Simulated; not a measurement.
All numbers below come from an electronic-structure code, DFT PBE, scalar-relativistic, plane waves, PAW, and for the lanthanide a 4f-in-core norm-conserving potential. Settings: cutoff 690 eV, Γ-centred meshes spaced at most about 0.3 Å⁻¹, and about 0.25 Å⁻¹ or finer for metals (2π included), Gaussian smearing. No spin polarisation in the final relaxations.

All energies are static (0 K, no zero-point motion).

Two forms of TbO were relaxed alike.

A.

```
CELL_PARAMETERS angstrom
0.00000 2.42193 2.42193
2.42193 0.00000 2.42193
2.42193 2.42193 0.00000
ATOMIC_POSITIONS crystal
Tb 0.00000 0.00000 0.00000
O 0.50000 0.50000 0.50000
```

B.

```
CELL_PARAMETERS angstrom
3.28619 0.00000 0.00000
-1.64310 2.84593 0.00000
0.00000 0.00000 3.12438
ATOMIC_POSITIONS crystal
Tb 0.66667 0.33333 0.00000
O 0.00000 0.00000 0.50000
```

Question: Which form is favoured at zero pressure, and by what margin per atom?

Answer: A is lower, by 263 meV/atom. A has the rock salt type, space group Fm-3m (No. 225), 14.2 Å³/atom and no gap on its mesh; B has the tungsten carbide type, space group P-6m2 (No. 187), 14.6 Å³/atom and no gap. Counting O atoms around Tb (those within 1.25 times the shortest such distance or 1.15 times the sum of covalent radii, 1.27 where that leaves under three), A and B both have Tb 6. Both come from invented guesses.

In Fm-3m, P-6m2 an odd number of valence electrons (the lanthanide is held trivalent, its 4f shell in the core) allows no gap without spin; another valence of the lanthanide, a larger cell or a magnetic state could open one. A magnetic state wasn't ruled out in cells without spin, among them P-6m2. Cells relaxed within their symmetry can be saddle points.

The lanthanide is trivalent by construction, without f bands, f moments or other valences.

Run times: of two of the runs behind this (PBE cell relaxation; inputs of 2 atoms), the shorter took 53 s of wall time and the longer 3.5 min, on one thread of Arm Neoverse V1. Launch command: `dft run input.yaml --threads 1 --pin off --max-ram 2560MiB --backend cpu --events-out ev --progress --plain --runs-dir out`. The hosts were shared with other jobs. The program was a development build.
